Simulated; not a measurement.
Method: DFT PBE, scalar-relativistic, plane waves, PAW. All cells share a 420 eV cutoff and Γ-centred k meshes spaced at most about 0.3 Å⁻¹ (about 0.25 or finer for metals, 2π included). No spin polarisation.

Each guess is relaxed in cell and atoms at zero pressure, on a coarse mesh first where it starts far from rest and then on a converged one. The steps can't lower the symmetry of the start, but it can rise. Energies are static (0 K, no zero-point motion).

Two unrelaxed guesses for Hf₃BeCl₃:

A.

```cif
data_structure
_symmetry_space_group_name_H-M 'Cmmm'
_symmetry_Int_Tables_number 65
_cell_length_a 7.4864
_cell_length_b 8.0113
_cell_length_c 6.0162
_cell_angle_alpha 90.000
_cell_angle_beta 90.000
_cell_angle_gamma 90.000
_cell_volume 360.83
loop_
_atom_site_label
_atom_site_type_symbol
_atom_site_symmetry_multiplicity
_atom_site_Wyckoff_symbol
_atom_site_fract_x
_atom_site_fract_y
_atom_site_fract_z
_atom_site_occupancy
Hf1 Hf 4 h 0.76829 0.00000 0.50000 1
Hf2 Hf 2 c 0.50000 0.00000 0.50000 1
Be1 Be 2 d 0.00000 0.00000 0.50000 1
Cl1 Cl 4 f 0.25000 0.25000 0.50000 1
Cl2 Cl 2 b 0.50000 0.00000 0.00000 1
```

B.

```cif
data_structure
_symmetry_space_group_name_H-M 'P6/mmm'
_symmetry_Int_Tables_number 191
_cell_length_a 6.6933
_cell_length_b 6.6933
_cell_length_c 4.7457
_cell_angle_alpha 90.000
_cell_angle_beta 90.000
_cell_angle_gamma 120.000
_cell_volume 184.13
loop_
_atom_site_label
_atom_site_type_symbol
_atom_site_symmetry_multiplicity
_atom_site_Wyckoff_symbol
_atom_site_fract_x
_atom_site_fract_y
_atom_site_fract_z
_atom_site_occupancy
Hf1 Hf 3 g 0.50000 0.00000 0.50000 1
Be1 Be 1 b 0.00000 0.00000 0.50000 1
Cl1 Cl 2 d 0.33333 0.66667 0.50000 1
Cl2 Cl 1 a 0.00000 0.00000 0.00000 1
```

Task: Do they relax into the same structure? If not, which is lower?

Result: No. A ends lower, by 272 meV/atom. A: Cmmm at 25.8 Å³/atom → Cmmm at 36.6 Å³/atom; B: P6/mmm at 26.3 Å³/atom → P6/mmm at 30.3 Å³/atom. Counting Cl atoms around Be and Hf (those within 1.25 times the shortest such distance or 1.15 times the sum of covalent radii, 1.27 where that leaves under three; the shortest distance is added where it exceeds 1.18 times the sum of covalent radii), the end of A has Hf 2, Be 4 from 3.7 Å and the end of B has Hf 2, Be 2. End of A. Conventional cell: a = 9.984 Å, b = 10.676 Å, c = 4.809 Å. Around Hf on a site of symmetry m2m lie 2 Cl at 2.50 Å, 1 Be at 2.57 Å and 1 Hf at 2.77 Å; Be has 2 Hf at 2.57 Å; Cl on a site of symmetry 2/m is surrounded by 2 Hf at 2.50 Å; 2 more sites not described. End of B. Conventional cell: a = 8.365 Å, c = 3.502 Å. Hf has 2 Cl at 2.41 Å; Be has 2 Cl at 1.75 Å; Cl on a site of symmetry -6m2 is surrounded by 3 Hf at 2.41 Å; 1 more site not described.

Ends held by symmetry can be saddle points. Neither end is the lowest form computed: that has space group Pm-3m (No. 221) and lies 1.17 eV/atom below the better end. Even the lowest of the cells shown lies +0.56 eV/atom against the elements. These runs have no spin–orbit coupling, which can matter for Hf. In Cmmm, P6/mmm an odd number of electrons in the primitive cell allows no gap without spin; a larger cell or a magnetic state could open one. A magnetic state wasn't ruled out in cells without spin, among them Cmmm, P6/mmm. Some types were kept out of the candidates beforehand, so the set may lack a known form.
